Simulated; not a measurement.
## Surface calculation: wurtzite ZnO (10-10), 4 layers

The slab is cut from the wurtzite crystal, which needn't be the stable phase, as relaxed on PAW files (11.81 Å³/atom), with 16 Å of vacuum and a dipole correction:

```yaml
crystal:
  lattice:
    - [3.23508, 0.00000, 0.00000]
    - [0.00000, 5.21173, 0.00000]
    - [0.00000, 0.00000, 19.73560]
  atoms:
    - { symbol: Zn, position: [0.00000, 0.06020, 0.40536] }
    - { symbol: O, position: [0.00000, 0.43980, 0.40536] }
    - { symbol: Zn, position: [0.50000, 0.56020, 0.45268] }
    - { symbol: O, position: [0.50000, 0.93980, 0.45268] }
    - { symbol: Zn, position: [0.50000, 0.06020, 0.54732] }
    - { symbol: O, position: [0.50000, 0.43980, 0.54732] }
    - { symbol: Zn, position: [0.00000, 0.56020, 0.59464] }
    - { symbol: O, position: [0.00000, 0.93980, 0.59464] }
```

Level of theory: DFT with r²SCAN, scalar-relativistic, in the program; a Γ-centred 8×5×1 k mesh, Fermi–Dirac smearing of 0.02 eV, no spin polarisation. LAPW: all electrons, basis error target 1 meV/atom; PAW: frozen-core files, cutoff 500 eV.

The bulk energy comes from a cell in the slab's orientation on a 8×5×5 mesh. The surface energy is (E(slab) − N·E(bulk))/2A at zero smearing, the mean of both faces; thin slabs carry quantum-size effects.

The PAW files were made under PBE.

As cut, the LAPW slab lies 3.010 eV above 8 atoms of bulk. What surface energy is that?

Over two faces of 16.86 Å² it is 89.3 meV/Å², and times 16.02 J/m² per eV/Å² that gives γ = 1.430 J/m².

```json
{"method": "LAPW", "γ as cut (J/m²)": "1.430", "γ relaxed (J/m²)": "?"}
```

Fill in "γ relaxed (J/m²)" for the row "LAPW".

1.031.

How do the spacings between the planes relax (positions relaxed on PAW files)?

From the bottom face up: d12 -33.0 % of 0.934 Å, d23 +10.2 % of 1.868 Å, d34 -33.0 % of 0.934 Å. The outer plane rumples by 0.471 Å.

Where do the band edges lie?

On the k mesh: gap 1.70 eV, valence top 5.92 eV below the vacuum level.

What changes if the vacuum is set to 7 Å?

LAPW then gives: gap 1.68 eV, valence top 5.93 eV below the vacuum level; PAW: gap 1.66 eV, valence top 5.89 eV below the vacuum level. The program warns that the vacuum is too thin.

A 2p core hole is made on one atom of each kind in every 1×1 cell (PAW hole dataset, neutral cell, valence without spin). What does it cost by layer?

layer 1 1032.71 eV, layer 2 1032.52 eV. Shifts between layers mean more than the absolute values, and a whole layer of holes screens otherwise than one hole.

Timing: 9 timed runs behind this (inputs of 8 atoms) took 5.2 s to 1.8 min of wall time each (median 53 s), on 3 threads of Intel Xeon 6975P-C (Granite Rapids). Launch command: `dft run input.yaml --threads 3 --pin off --max-ram 8192MiB --backend cpu --events-out ev --progress --plain --runs-dir out`. The hosts were shared with other jobs. The program was a development build.
